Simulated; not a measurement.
Computed with an electronic-structure code, DFT PBE, scalar-relativistic, plane waves, PAW. All cells share a 420 eV cutoff and Γ-centred k meshes spaced about 0.3 Å⁻¹ or finer (0.25 for metals, 2π included). No spin polarisation.

Structures of Si3Br, relaxed with PBE:

A.

```
Si Br
1.0
     1.95060    1.12618   15.16694
    -1.95060    1.12618   15.16694
     0.00000   -2.25236   15.16694
Si Br
6 2
Cartesian
  0.0000 0.0000 3.5184
  0.0000 0.0000 17.9276
  0.0000 0.0000 15.5568
  0.0000 0.0000 29.9440
  0.0000 0.0000 41.9824
  0.0000 0.0000 27.5732
  0.0000 0.0000 5.7632
  0.0000 0.0000 39.7376
```

B.

```
Si Br
1.0
     3.89203    0.00000    0.00000
    -1.94601    3.37059    0.00000
     0.00000    0.00000   15.23235
Si Br
6 2
Direct
  0.66667 0.33333 0.23279
  0.33333 0.66667 0.18265
  0.33333 0.66667 0.76721
  0.66667 0.33333 0.81735
  0.33333 0.66667 0.02598
  0.66667 0.33333 0.97402
  0.66667 0.33333 0.38008
  0.33333 0.66667 0.61992
```

C.

```
Si Br
1.0
     3.92780    0.00000    0.00000
     0.00000   17.45010    0.00000
     0.00000    0.00000    5.81070
Si Br
12 4
Direct
  0.00000 0.23649 0.36466
  0.50000 0.23649 0.13534
  0.00000 0.76351 0.63534
  0.50000 0.76351 0.86466
  0.00000 0.66117 0.36881
  0.50000 0.66117 0.13119
  0.50000 0.55404 0.87212
  0.50000 0.44596 0.12788
  0.00000 0.55404 0.62788
  0.00000 0.44596 0.37212
  0.00000 0.33883 0.63119
  0.50000 0.33883 0.86881
  0.00000 0.11799 0.50804
  0.50000 0.11799 0.99196
  0.00000 0.88201 0.49196
  0.50000 0.88201 0.00804
```

With PBE the energies per atom relative to A are: B +11 meV, C +52 meV.

**Question.** Does r2SCAN, as single points on these cells at 500 eV, keep the order?

**Answer.** The order stays A < B < C.

| cell | group | coarse PBE screen (meV/atom, to 10) | PBE, fine mesh (meV/atom) | r2SCAN at the PBE cell (meV/atom) | r2SCAN pressure (GPa) | gap PBE (eV) | gap r2SCAN (eV) |
| --- | --- | --- | --- | --- | --- | --- | --- |
| A | R-3m | 0 | 0 | 0 | -1.3 | 0.90 | 1.11 |
| B | P-3m1 | 10 | 11 | 11 | -1.3 | 0.69 | 0.89 |
| C | Pmna | 50 | 52 | 57 | -1.2 | 1.03 | 1.24 |

Energies count from A, gaps are read on the mesh, and pressure is positive in compression.

Weakly bound directions are ill-defined at this level, which has no dispersion term (R-3m, P-3m1, Pmna), and this can change margins and order among such cells. Kohn–Sham gaps at this level usually fall short of measured ones. With atoms moved at random, A, B and C came back.

Wall time of the runs with 8 to 16 atoms in the input, where recorded: r2SCAN single point (3 runs), 24 s to 1.9 min each; PBE cell relaxation (3 runs), 99 s to 7 min each. They ran on one thread of Intel Xeon at 2.7 GHz. Launch command: `dft run input.yaml --threads 1 --pin off --max-ram 2560MiB --backend cpu --events-out ev --progress --plain --runs-dir out`. Each time covers all that its run computed. The hosts were shared, so the times are rough. The program was a development build.
